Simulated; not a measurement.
**MoGe2N4: the band gap up the ladder of functionals**

One table from this session's results is given with a row withheld; the runs are named, their logs left out.

The runs shown are made with an electronic-structure code. PAW datasets, plane waves. Spin-unpolarised throughout. Whether this structure exists isn't addressed.

## The system as given

The cell was relaxed beforehand with r2SCAN.

The sheet's in-plane cell has a = 2.999 Å, b = 2.999 Å (γ = 120.0°), and its outermost atoms lie 7.32 Å apart along the normal. Around Mo lie 6 N at 2.11 Å; around N lie 1 Ge at 1.85 Å and 3 Mo at 2.11 Å; around Ge lie 4 N at 1.83–1.85 Å; around N lie 3 Ge at 1.83 Å.

As a file:

```xyz
7
Lattice="2.9988 0.0000 0.0000 -1.4994 2.5970 0.0000 0.0000 0.0000 38.9093" Properties=species:S:1:pos:R:3 pbc="T T F"
Mo    0.0000    0.0000   13.0000
N     0.0000    1.7313   14.2119
N     0.0000    1.7313   11.7881
Ge    0.0000    1.7313   16.0666
Ge    0.0000    1.7313    9.9334
N     1.4994    0.8657   16.6604
N     1.4994    0.8657    9.3396
```
Two periodic directions, a and b.

Set-up of the first run:

Contents of input.yaml:

```yaml
crystal:
  lattice:
    - [2.9987743712, 0.0, 0.0]
    - [-1.4993871856, 2.5970147857, 0.0]
    - [0.0, 0.0, 38.9092762288]
  atoms:
    - { symbol: Mo, position: [0.0, 0.0, 0.3341105582] }
    - { symbol: "N", position: [0.3333333333, 0.6666666667, 0.3652568789] }
    - { symbol: "N", position: [0.3333333333, 0.6666666667, 0.3029642375] }
    - { symbol: Ge, position: [0.3333333333, 0.6666666667, 0.4129248948] }
    - { symbol: Ge, position: [0.3333333333, 0.6666666667, 0.2552962216] }
    - { symbol: "N", position: [0.6666666667, 0.3333333333, 0.4281869751] }
    - { symbol: "N", position: [0.6666666667, 0.3333333333, 0.2400341413] }
  periodic: [true, true, false]
kpoints:
  mp_grid: { grid: [12, 12, 1] }
  band_path:
    path:
      - [0, 0, 0]
      - [0.5, 0, 0]
      - [0.3333333333333, 0.3333333333333, 0]
      - [0, 0, 0]
    npoints: 10
hamiltonian:
  xc: pbe
scf:
  occupations: { method: fermi_dirac, width: 0.02 }
  n_extra_bands: 5
output:
  forces: true
  stress: true
  eigenvalues: true
```

On the command line:

```console
dft run input.yaml --threads 4 --pin off --max-ram 5529MiB --backend cpu --events-out ev --progress --plain --runs-dir out
```

Among the steps run: PBE bands along the symmetry lines; Single point with r2SCAN; HSE06 at the same geometry; PBE+SOC at the same geometry; PBE0 at the same geometry.

One table of the session follows, with a row left open; its other results are not shown here.

```
  level  gap (eV)
    PBE      1.06
 r2SCAN      1.10
  HSE06         ?
PBE+SOC      1.05
   PBE0      2.10
```

Q: Estimate the row for HSE06 from the others.

**Answer.** gap (eV): 1.44. In the column «gap (eV)» it lies between r2SCAN (1.10) and PBE0 (2.10).

Meshes: PBE 12×12×1, r2SCAN 12×12×1, HSE06 6×6×1, PBE+SOC 12×12×1, PBE0 6×6×1

Against HSE06, PBE is short by 0.38 eV, at 73 % of it, and r2SCAN 76 %. PBE0 lies 0.66 eV above HSE06, which differs from it by screening the long-range exchange.

Limits of these values: Warnings in the runs' records: stress exchange threshold loose, stress scf threshold loose, xc potential rough in thin density.

Time and hardware: 5 timed runs behind this (inputs of 7 atoms) took 10 s to 1.9 min of wall time each (median 60 s), on 4 threads of Arm Neoverse V2. For example: PBE band structure, 10 s; r2SCAN single point, 15 s; HSE06 single point, 1.8 min; PBE0 single point, 1.9 min. This isn't a like-for-like benchmark. The hosts were shared with other jobs. The program was a development build.
